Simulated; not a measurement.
Theory: DFT PBE, scalar-relativistic, plane waves, PAW. Settings: cutoff 420 eV, Γ-centred meshes spaced at most about 0.3 Å⁻¹, and about 0.25 Å⁻¹ or finer for metals (2π included), Gaussian smearing. No spin polarisation.

These are static total energies at zero pressure.

Problem. Order these relaxed structures of Zn2SbO3 by energy, lowest first, with the energy over the lowest of them.
A.

```cif
data_structure
_symmetry_space_group_name_H-M 'Pmmm'
_symmetry_Int_Tables_number 47
_cell_length_a 3.4679
_cell_length_b 5.0621
_cell_length_c 6.1189
_cell_angle_alpha 90.000
_cell_angle_beta 90.000
_cell_angle_gamma 90.000
_cell_volume 107.42
loop_
_atom_site_label
_atom_site_type_symbol
_atom_site_symmetry_multiplicity
_atom_site_Wyckoff_symbol
_atom_site_fract_x
_atom_site_fract_y
_atom_site_fract_z
_atom_site_occupancy
Zn1 Zn 2 t 0.50000 0.50000 0.68889 1
Sb1 Sb 1 b 0.50000 0.00000 0.00000 1
O1 O 2 j 0.68878 0.00000 0.50000 1
O2 O 1 f 0.50000 0.50000 0.00000 1
```

B.

```cif
data_structure
_symmetry_space_group_name_H-M 'P-4m2'
_symmetry_Int_Tables_number 115
_cell_length_a 3.1507
_cell_length_b 3.1507
_cell_length_c 8.6804
_cell_angle_alpha 90.000
_cell_angle_beta 90.000
_cell_angle_gamma 90.000
_cell_volume 86.17
loop_
_atom_site_label
_atom_site_type_symbol
_atom_site_symmetry_multiplicity
_atom_site_Wyckoff_symbol
_atom_site_fract_x
_atom_site_fract_y
_atom_site_fract_z
_atom_site_occupancy
Zn1 Zn 2 g 0.00000 0.50000 0.61653 1
Sb1 Sb 1 a 0.00000 0.00000 0.00000 1
O1 O 1 b 0.50000 0.50000 0.00000 1
O2 O 2 g 0.00000 0.50000 0.37674 1
```

Solution. B (0 meV/atom), A (852 meV/atom). Forms: B P-4m2; A Pmmm. Counting O atoms around Sb and Zn (those within 1.25 times the shortest such distance or 1.15 times the sum of covalent radii, 1.27 where that leaves under three; a plus sign parts nearer from farther groups; the shortest distance is added where it exceeds 1.18 times the sum of covalent radii): B has Zn 5, Sb 4; A has Zn 1, Sb 2+4 from 2.5 Å. A holds O–O pairs (shortest 1.31 Å, as in superoxide); in B the shortest O–O distance is 3.09 Å. Both come from invented guesses.

No dispersion correction is applied, so the spacing and binding between layers, chains or molecules are poorly described (P-4m2), and this can change margins and order among such cells. Spin–orbit coupling, which can matter for Sb, is left out. In P-4m2, Pmmm an odd number of electrons in the primitive cell allows no gap without spin; a larger cell or a magnetic state could open one. Cells relaxed within their symmetry can be saddle points. Some structure types and database cells were kept out of the candidates from the start, so a known form may be missing.
